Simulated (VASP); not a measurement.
# SnTe (Fm-3m) in VASP: single point with PBEsol

Aim: the single point of SnTe with PBEsol.

All numbers are computed with VASP 6.6.1; they aren't measurements. Logs are shortened: lines on timing, memory, paths and dates and some standing lists are left out, and cuts for length are marked.

**Measured values to compare with.**

From a printed reference work, textbook, for a bulk crystal of SnTe at 300 K: band gap 0.18 eV (direct).

How close the calculation comes is told below.

## Step 1: The cell of the first run

The structure is cubic, space group Fm-3m (No. 225). Conventional cell: a = 6.288 Å, b = 6.288 Å, c = 6.288 Å, α = 90.00°, β = 90.00°, γ = 90.00°. Sn (site symmetry m-3m) has 6 Te at 3.14 Å within 4.1 Å. Te (site symmetry m-3m) has 6 Sn at 3.14 Å within 4.1 Å.

## Step 2: Single point, PBEsol

INCAR reads:

```
PREC = Accurate
ENCUT = 500
EDIFF = 1E-6
ISMEAR = 0
SIGMA = 0.01
LREAL = False
LASPH = True
NELM = 120
ALGO = Normal
ISIF = 2
LWAVE = False
LCHARG = True
GGA = PS
LELF = True
LVHAR = True
NBANDS = 17
GGA_COMPAT = False
```

KPOINTS reads:

```
Automatic mesh
0
Gamma
  10 10 10
```

POSCAR reads:

```
SnTe
1.0
    0.0000000000      3.1440243179      3.1440243179
    3.1440243179      0.0000000000      3.1440243179
    3.1440243179      3.1440243179      0.0000000000
Sn Te
1 1
Direct
    0.0000000000      0.0000000000      0.0000000000
    0.5000000000      0.5000000000      0.5000000000
```

Potentials or basis: VASP PAW PBE potentials, release 64 (Sn_d, Te).

On the command line:

```bash
$ cat potpaw_PBE.64/Sn_d/POTCAR potpaw_PBE.64/Te/POTCAR > POTCAR
$ mpirun -np 1 vasp_std > vasp.out
```

OUTCAR:

```text
PREC = Accurate
   ENCUT = 500
   EDIFF = 1E-6
   ISMEAR = 0
   LREAL = False
   LASPH = True
   NELM = 120
   ISIF = 2
   GGA = PS

 ion  position               nearest neighbor table
   1  0.000  0.000  0.000-   2 3.14   2 3.14   2 3.14   2 3.14   2 3.14   2 3.14
   2  0.500  0.500  0.500-   1 3.14   1 3.14   1 3.14   1 3.14   1 3.14   1 3.14

  LATTYP: Found a face centered cubic cell.
 ALAT       =     6.2880486358

  Lattice vectors:

 A1 = (   0.0000000000,   3.1440243179,   3.1440243179)
 A2 = (   3.1440243179,   0.0000000000,   3.1440243179)
 A3 = (   3.1440243179,   3.1440243179,   0.0000000000)

Analysis of symmetry for initial positions (statically):
=====================================================================
 Subroutine PRICEL returns:
 Original cell was already a primitive cell.

 Routine SETGRP: Setting up the symmetry group for a
 face centered cubic supercell.

 Subroutine GETGRP returns: Found 48 space group operations
 (whereof 48 operations were pure point group operations)
 out of a pool of 48 trial point group operations.

The static configuration has the point symmetry O_h .

Analysis of symmetry for dynamics (positions and initial velocities):
=====================================================================
 Subroutine PRICEL returns:
 Original cell was already a primitive cell.

 Routine SETGRP: Setting up the symmetry group for a
 face centered cubic supercell.

 Subroutine GETGRP returns: Found 48 space group operations
 (whereof 48 operations were pure point group operations)
 out of a pool of 48 trial point group operations.

The dynamic configuration has the point symmetry O_h .

 Subroutine INISYM returns: Found 48 space group operations
 (whereof 48 operations are pure point group operations),
 and found     1 'primitive' translations

----------------------------------------------------------------------------------------

                                     Primitive cell

  volume of cell :      62.1567

  direct lattice vectors                    reciprocal lattice vectors
     0.000000000  3.144024318  3.144024318    -0.159031849  0.159031849  0.159031849
     3.144024318  0.000000000  3.144024318     0.159031849 -0.159031849  0.159031849
     3.144024318  3.144024318  0.000000000     0.159031849  0.159031849 -0.159031849

  length of vectors
     4.446321831  4.446321831  4.446321831     0.275451242  0.275451242  0.275451242

  position of ions in fractional coordinates (direct lattice)
     0.000000000  0.000000000  0.000000000
     0.500000000  0.500000000  0.500000000

  ion indices of the primitive-cell ions
   primitive index   ion index
                 1           1
                 2           2

----------------------------------------------------------------------------------------

 KPOINTS: Automatic mesh

Automatic generation of k-mesh.
 Grid dimensions read from file:
 generate k-points for:   10   10   10

 Generating k-lattice:

  Cartesian coordinates                     Fractional coordinates (reciprocal lattice)
    -0.015903185  0.015903185  0.015903185     0.100000000  0.000000000  0.000000000
     0.015903185 -0.015903185  0.015903185     0.000000000  0.100000000  0.000000000
     0.015903185  0.015903185 -0.015903185     0.000000000  0.000000000  0.100000000

  Length of vectors
     0.027545124  0.027545124  0.027545124

  Shift w.r.t. Gamma in fractional coordinates (k-lattice)
     0.000000000  0.000000000  0.000000000

 Subroutine IBZKPT returns following result:
 ===========================================

 Found     47 irreducible k-points:

 Following reciprocal coordinates:
            Coordinates               Weight
  0.000000  0.000000  0.000000      1.000000
  0.100000  0.000000  0.000000      8.000000
  0.200000  0.000000  0.000000      8.000000
  0.300000  0.000000  0.000000      8.000000
  0.400000  0.000000  0.000000      8.000000
  0.500000  0.000000  0.000000      4.000000
[... 16 lines left out ...]
  0.300000  0.300000  0.000000      6.000000
  0.400000  0.300000  0.000000     24.000000
 [... further k-points ...]
   k-points           NKPTS =     47   k-points in BZ     NKDIM =     47   number of bands    NBANDS=     17
   number of dos      NEDOS =    301   number of ions     NIONS =      2
   total plane-waves  NPLWV =  32768
   dimension x,y,z NGX =    32 NGY =   32 NGZ =   32
   dimension x,y,z NGXF=    64 NGYF=   64 NGZF=   64
   ions per type =               1   1
   NGX,Y,Z   is equivalent  to a cutoff of  11.96, 11.96, 11.96 a.u.
   NGXF,Y,Z  is equivalent  to a cutoff of  23.93, 23.93, 23.93 a.u.
 SYSTEM =  unknown system
   PREC   = accura    normal or accurate (medium, high low for compatibility)
   ISTART =      0    job   : 0-new  1-cont  2-samecut
   ICHARG =      2    charge: 1-file 2-atom 10-const
   ISPIN  =      1    spin polarized calculation?
   LNONCOLLINEAR =      F non collinear calculations
   LSORBIT =      F    spin-orbit coupling
   LASPH  =      T    aspherical Exc in radial PAW
   ENCUT  =  500.0 eV  36.75 Ry    6.06 a.u.   8.11  8.11  8.11*2*pi/ulx,y,z
   NELM   =    120;   NELMIN=  2; NELMDL= -5     # of ELM steps
   EDIFF  = 0.1E-05   stopping-criterion for ELM
   LREAL  =      F    real-space projection
   EDIFFG = 0.1E-04   stopping-criterion for IOM
   NSW    =      0    number of steps for IOM
   IBRION =     -1    ionic relax: 0-MD 1-quasi-New 2-CG
   NFREE  =      0    steps in history (QN), initial steepest desc. (CG)
   ISIF   =      2    stress and relaxation
   ISYM   =      2    0-nonsym 1-usesym 2-fastsym
   POTIM  = 0.5000    time-step for ionic-motion
   TEBEG  =    0.0;   TEEND  =   0.0 temperature during run
   PSTRESS=    0.0 pullay stress
   NELECT =      20.0000    total number of electrons
   NUPDOWN=      -1.0000    fix difference up-down
   EMIN   =  10.00;   EMAX   =-10.00  energy-range for DOS
   EFERMI =   0.00;   METHOD = LEGACY
   ISMEAR =     0;   SIGMA  =   0.01  broadening in eV -4-tet -1-fermi 0-gaus
   EFERMI_NEDOS =   21; number of points for ismear=-14 and -15
   IALGO  =     38    algorithm
   IMIX   =      4    mixing-type and parameters
     AMIX     =   0.40;   BMIX     =  1.00
     AMIX_MAG =   1.60;   BMIX_MAG =  1.00
  volume/ion in A,a.u.               =      31.08       209.73
  Fermi-wavevector in a.u.,A,eV,Ry     =   1.121818  2.119928 17.122590  1.258475
  Thomas-Fermi vector in A             =   2.258474
   LORBIT       =      0    0 simple, 1 ext, 2 COOP (PROOUT), +10 PAW based schemes
   GGA     = PS    functional components
   LHFCALC =     F    Hartree Fock is set to
   AEXX    =    0.0000 exact exchange contribution
   IVDW    =     0    specifies the selected vdW correction
   LEPSILON=     F    determine dielectric tensor
   LRPA    =     F    only Hartree local field effects (RPA)
 non-spin polarized calculation
 Gauss-broadening in eV      SIGMA  =   0.01
  energy-cutoff  :      500.00
  volume of cell :       62.16
 maximum number of plane-waves:      1596
   NGX = 17   NGY = 17   NGZ = 17

 number of electron      20.0000012 magnetization

 Free energy of the ion-electron system (eV)
  ---------------------------------------------------
  ext. energy  EPLUGINS =         0.00000000
  ---------------------------------------------------
  free energy    TOTEN  =        -8.33894093 eV

  energy without entropy =       -8.33894093  energy(sigma->0) =       -8.33894093

 E-fermi :   6.9255     XC(G=0):  -9.6819

 val. band max:        6.8309837692   @ k =   0.5000   0.0000   0.0000
 cond. band min:       6.9923121214   @ k =   0.5000   0.0000   0.0000
 fundamental gap:      0.1613283522
 Fermi energy:         6.9254759108

 k-point     1 :       0.0000    0.0000    0.0000
  band No.  band energies     occupation
      1     -14.8986      2.00000
      2     -14.8986      2.00000
      3     -14.8914      2.00000
      4     -14.8914      2.00000
      5     -14.8914      2.00000
      6      -5.9827      2.00000
[... 9 lines left out ...]
     16      11.5901      0.00000
     17      13.5563      0.00000

 k-point     2 :       0.1000    0.0000    0.0000
  band No.  band energies     occupation
      1     -14.8990      2.00000
      2     -14.8990      2.00000
      3     -14.8912      2.00000
      4     -14.8908      2.00000
      5     -14.8908      2.00000
      6      -5.8970      2.00000
[... 9 lines left out ...]
     16      11.8020      0.00000
     17      14.3719      0.00000

 k-point     3 :       0.2000    0.0000    0.0000
  band No.  band energies     occupation
      1     -14.9003      2.00000
      2     -14.9003      2.00000
      3     -14.8908      2.00000
      4     -14.8890      2.00000
      5     -14.8890      2.00000
      6      -5.6491      2.00000
[... 9 lines left out ...]
     16      12.3895      0.00000
     17      15.8627      0.00000

 k-point     4 :       0.3000    0.0000    0.0000
  band No.  band energies     occupation
      1     -14.9020      2.00000
      2     -14.9020      2.00000
      3     -14.8903      2.00000
      4     -14.8867      2.00000
      5     -14.8867      2.00000
      6      -5.2752      2.00000
[... 9 lines left out ...]
     16      13.3137      0.00000
     17      17.6197      0.00000

 k-point     5 :       0.4000    0.0000    0.0000
  band No.  band energies     occupation
      1     -14.9035      2.00000
      2     -14.9035      2.00000
      3     -14.8899      2.00000
      4     -14.8848      2.00000
      5     -14.8848      2.00000
      6      -4.8753      2.00000
[... 9 lines left out ...]
     16      14.5297      0.00000
     17      16.8178      0.00000

 k-point     6 :       0.5000    0.0000    0.0000
  band No.  band energies     occupation
      1     -14.9041      2.00000
      2     -14.9041      2.00000
      3     -14.8897      2.00000
      4     -14.8840      2.00000
      5     -14.8840      2.00000
      6      -4.6793      2.00000
[... 9 lines left out ...]
     16      15.7298      0.00000
     17      15.7298      0.00000

 k-point     7 :       0.1000    0.1000    0.0000
  band No.  band energies     occupation
      1     -14.9001      2.00000
      2     -14.8981      2.00000
      3     -14.8917      2.00000
      4     -14.8903      2.00000
      5     -14.8903      2.00000
      6      -5.8686      2.00000
[... 9 lines left out ...]
     16      12.1701      0.00000
     17      13.8647      0.00000

 k-point     8 :       0.2000    0.1000    0.0000
  band No.  band energies     occupation
      1     -14.9018      2.00000
      2     -14.8983      2.00000
      3     -14.8917      2.00000
      4     -14.8890      2.00000
      5     -14.8887      2.00000
      6      -5.6751      2.00000
[... 9 lines left out ...]
     16      12.8224      0.00000
     17      14.6432      0.00000
[... 203 lines left out ...]
      1     -14.9082      2.00000
      2     -14.9002      2.00000
      3     -14.8900      2.00000
      4     -14.8848      2.00000
      5     -14.8829      2.00000
      6      -4.5931      2.00000
[... 9 lines left out ...]
     16      15.8791      0.00000
     17      16.5483      0.00000

 k-point    20 :      -0.4000    0.2000    0.0000
  band No.  band energies     occupation
      1     -14.9068      2.00000
      2     -14.9018      2.00000
      3     -14.8883      2.00000
      4     -14.8854      2.00000
      5     -14.8836      2.00000
      6      -4.5360      2.00000
[... 9 lines left out ...]
     16      14.4819      0.00000
     17      17.3381      0.00000

 k-point    21 :      -0.3000    0.2000    0.0000
  band No.  band energies     occupation
      1     -14.9044      2.00000
      2     -14.9027      2.00000
      3     -14.8884      2.00000
      4     -14.8856      2.00000
      5     -14.8853      2.00000
      6      -4.7885      2.00000
[... 9 lines left out ...]
     16      14.8725      0.00000
     17      16.2162      0.00000

 k-point    22 :      -0.2000    0.2000    0.0000
  band No.  band energies     occupation
      1     -14.9027      2.00000
      2     -14.9019      2.00000
      3     -14.8897      2.00000
      4     -14.8873      2.00000
      5     -14.8859      2.00000
      6      -5.1541      2.00000
[... 9 lines left out ...]
     16      14.9608      0.00000
     17      15.3910      0.00000

 k-point    23 :       0.3000    0.3000    0.0000
  band No.  band energies     occupation
      1     -14.9101      2.00000
      2     -14.8954      2.00000
      3     -14.8940      2.00000
      4     -14.8840      2.00000
      5     -14.8840      2.00000
      6      -5.0609      2.00000
[... 9 lines left out ...]
     16      15.4415      0.00000
     17      15.4448      0.00000

 k-point    24 :       0.4000    0.3000    0.0000
  band No.  band energies     occupation
      1     -14.9122      2.00000
      2     -14.8955      2.00000
      3     -14.8940      2.00000
      4     -14.8828      2.00000
      5     -14.8824      2.00000
      6      -4.7729      2.00000
[... 9 lines left out ...]
     16      16.0799      0.00000
     17      16.5290      0.00000

 [... further k-points ...]
[... 5 lines left out ...]
  --------------------------------------------------------------------------------------
  -------------------------------------------------------------------------------------
  Total       -0.0069103     -0.0069103     -0.0069103      0.0000000      0.0000000     -0.0000000
  in kB       -0.1781223     -0.1781223     -0.1781223      0.0000000      0.0000000     -0.0000000
  external PRESSURE =      -0.1781223 kB  Pullay stress =       0.0000000 kB

 VOLUME and BASIS-vectors are now :
 -----------------------------------------------------------------------------
  energy-cutoff  :      500.00
  volume of cell :       62.16
      direct lattice vectors                 reciprocal lattice vectors
     0.000000000  3.144024318  3.144024318    -0.159031849  0.159031849  0.159031849
     3.144024318  0.000000000  3.144024318     0.159031849 -0.159031849  0.159031849
     3.144024318  3.144024318  0.000000000     0.159031849  0.159031849 -0.159031849

 POSITION                                       TOTAL-FORCE (eV/Angst)
 -----------------------------------------------------------------------------------
      0.00000      0.00000      0.00000        -0.000000     -0.000000     -0.000000
      3.14402      3.14402      3.14402         0.000000      0.000000      0.000000
 -----------------------------------------------------------------------------------
    total drift:                                0.000000     -0.000000     -0.000000

  FREE ENERGIE OF THE ION-ELECTRON SYSTEM (eV)
  ---------------------------------------------------
  free  energy   TOTEN  =        -8.3389409276 eV

  energy  without entropy=       -8.3389409276  energy(sigma->0) =       -8.33894093
```

Run time: 42 s. Hardware: 1 thread of Intel Xeon 8481C, shared host; peak memory 0.2 GiB.

What came out:

```
Free energy            : -8.3389 eV
Pressure               : 0.0 GPa
Band gap on the k mesh : 0.16 eV
```

Caveat: semilocal functionals underestimate gaps, and a narrow one can read as zero; the PAW data sets were made with another functional, which shifts forces and pressure a little; spin-orbit coupling is left out, which moves the levels of the heavy elements.

## Step 3: How close it comes

Step 2. Measured gap of SnTe: 0.18 eV (direct; 300 K; a printed reference work, textbook). This calculation gives 0.16 eV (-0.02 eV). Spin-orbit coupling on Sn, Te is left out. The value is that of PBEsol on a finite k mesh, which can miss the band edges, without temperature or zero-point motion. Semilocal functionals fall short of measured gaps as a rule.
